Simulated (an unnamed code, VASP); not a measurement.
Mg3Sb2 in VASP and in the unnamed code

```
Mg Sb
1.0
     4.56965    0.00000    0.00000
    -2.28483    3.95744    0.00000
     0.00000    0.00000    7.23994
Mg Sb
3 2
Cartesian
  0.0000 0.0000 0.0000
  0.0000 2.6383 4.5876
  2.2848 1.3191 2.6523
  0.0000 2.6383 1.6562
  2.2848 1.3191 5.5838
```

Alike in both runs: task single point; functional r2SCAN; k mesh 6 × 6 × 4; no spin polarisation.

|  | VASP | unnamed code |
| --- | --- | --- |
| version | VASP 6.6.1 | unnamed code |
| potentials or method | VASP PAW PBE potentials, release 64 (Mg, Sb) | plane waves, PAW |
| plane-wave cutoff (eV) | 520 | 500 |
| occupations | gaussian, width 0.01 eV | fixed |
| valence electrons in the cell | 16 | 60 |

```csv
,VASP,unnamed code,unnamed code less VASP
gap on the k mesh at the Fermi level (eV),0.56,0.60,+0.038
pressure (GPa),0.0,0.0,0.00
rms of the force components (eV/Å),0.006,0.001,-0.0052
```

Atom by atom the forces differ by 0.006 eV/Å (rms over components). The two sets of potentials don't hold the same shells in valence.

Caveats: the PAW data sets were made with another functional, which shifts forces and pressure a little (VASP); spin-orbit coupling is left out, which moves the levels of the heavy elements. A k mesh can miss the band edges. r2SCAN opens gaps a little over a GGA but as a rule still falls short of measured ones.

Time and hardware:

|  | VASP | unnamed code |
| --- | --- | --- |
| wall time | not given | 5.3 s |
| run on | 1 core | 4 threads |
| processor | Intel Xeon Platinum 8488C (Sapphire Rapids) | Arm Neoverse V1 |
| launch command | `mpirun -np 1 vasp_std > vasp.out` | `dft run input.yaml --threads 4 --pin off --max-ram 7372MiB --backend cpu --events-out ev --progress --plain --runs-dir out` |

Each time is that of a single run on a shared host, so it is rough. A time includes anything else that the run computed. The unnamed code was a development build.
